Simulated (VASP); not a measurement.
Crystal: BaFeO3.

```
Ba Fe O
1.0
    -2.80540    2.80540    4.09998
     2.80540   -2.80540    4.09998
     2.80540    2.80540   -4.09998
Ba Fe O
2 2 6
Direct
  0.25000 0.75000 0.50000
  0.75000 0.25000 0.50000
  0.00000 0.00000 0.00000
  0.50000 0.50000 0.00000
  0.27689 0.27689 0.00000
  0.23880 0.76120 0.00000
  0.72311 0.72311 0.00000
  0.23880 0.23880 0.47759
  0.76120 0.23880 0.00000
  0.76120 0.76120 0.52241
```

The cell was built by a generator and needn't be a form met in nature.

Base run:

* Program: VASP 6.6.1
* Functional: r2SCAN
* Potentials or basis: VASP PAW PBE potentials, release 64 (Ba_sv, Fe, O)
* Cutoff: 520 eV
* k mesh: 8 × 8 × 8
* Occupations: gaussian, width 0.1 eV
* Spin: collinear spin, ferromagnetic start
* Starting moments: [0.02, 0.02, 3.0700000000000003, 3.0700000000000003, 0.21, 0.21, 0.21, 0.21, 0.21, 0.21] μB

Its results: net moment 8.14 μB per cell; site moments Ba +0.01; Fe +3.41, +3.34; O +0.18 μB.

Q: The run is repeated on the same cell with these changes: functional from r2SCAN to PBE. What comes out?

A: Net moment 7.87 μB per cell; site moments Ba +0.02; Fe +3.12, +3.03; O +0.23, +0.20 μB.

Caveats: only a ferromagnetic start was run, and an antiferromagnetic order may lie lower in energy.

Time and hardware: of two timed runs behind this (inputs of 10 atoms), the shorter took 8.2 min of wall time and the longer 9.6 min, on 4 MPI ranks of Intel Xeon 6975P-C (Granite Rapids). For example: r2SCAN single point, 9.6 min. Launch command: `mpirun -np 4 vasp_std > vasp.out`. The hosts were shared with other jobs, which can slow a run.
